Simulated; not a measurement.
PbCN2: Field gradients at the nuclei

The cell is a structure deposited in the COD, its atoms then relaxed with PBE in this cell.

Space group Pnma (No. 62); a = 5.5530, b = 3.8670, c = 11.7320 Å.

| site | Wyckoff | site symmetry | x | y | z |
| --- | --- | --- | --- | --- | --- |
| Pb | 4c | .m. | 0.1105 | 0.7500 | 0.8625 |
| C | 4c | .m. | 0.6180 | 0.2499 | 0.8968 |
| N9 | 4c | .m. | 0.4198 | 0.2498 | 0.8514 |
| N13 | 4c | .m. | 0.8256 | 0.2499 | 0.9375 |

One atom of each set is listed; the run and its k-mesh use a cell of 16 atoms with edges of 5.55, 11.73, 3.87 Å.

Computed with an electronic-structure code: DFT, r2SCAN, plane waves and PAW, scalar-relativistic, 500 eV cutoff, Γ-centred 5×3×7 k-points, Fermi–Dirac smearing 0.02 eV.

Conventions: |V_zz| ≥ |V_yy| ≥ |V_xx|, η = (V_xx − V_yy)/V_zz, C_Q = eQV_zz/h.

¹⁴N: I = 1, Q = 20.44 mb. Nuclear quadrupole moments: year-2017 set (Pyykkö).

| site | atoms | first shell | V_zz (10²¹ V/m²) | η | C_Q (MHz) |
| --- | --- | --- | --- | --- | --- |
| Pb | 4 | 5 N at 2.37–2.65 Å | -21.7 | 0.12 | – |
| C | 4 | 2 N at 1.22–1.25 Å, angle 177°; also 1 Pb at 3.20 Å | -3.77 | 0.02 | – |
| N9 | 4 | 1 C at 1.22 Å; also 4 Pb at 2.59–3.34 Å | -0.44 | 0.26 | -0.218 |
| N13 | 4 | 1 C at 1.25 Å; also 3 Pb at 2.37–2.65 Å | 1.83 | 0.27 | 0.907 |

At Pb V_zz points along its shortest bond, to N (within 4°). At C V_zz points along the line of its two bonds (within 1°). At N13 V_zz points along its bond to C (within 7°).

Pb, C have no stable isotope with a ground-state quadrupole moment in the table, so no C_Q is given.

The largest force is 0.6 eV/Å, so the atoms aren't at the calculated equilibrium and relaxing them would move these values. Spin–orbit coupling is left out, which by the program's warning shifts gradients at and beside Pb by some per cent, and by up to a factor of two. The database entry as given showed forces above 3 eV/Å or a pressure above 30 GPa, though relaxing it moves no atom far.

Hardware: 1 thread of Intel Xeon Platinum 8259CL CPU @ 2.50GHz (Skylake/Cascade Lake) (x86_64; 48 cores open to the job, memory cap 3.0 GiB, no GPU), a shared host with a load of 1.0 a core. Wall time 2.5 min, CPU time 2.5 min, peak memory 1.1 GiB.
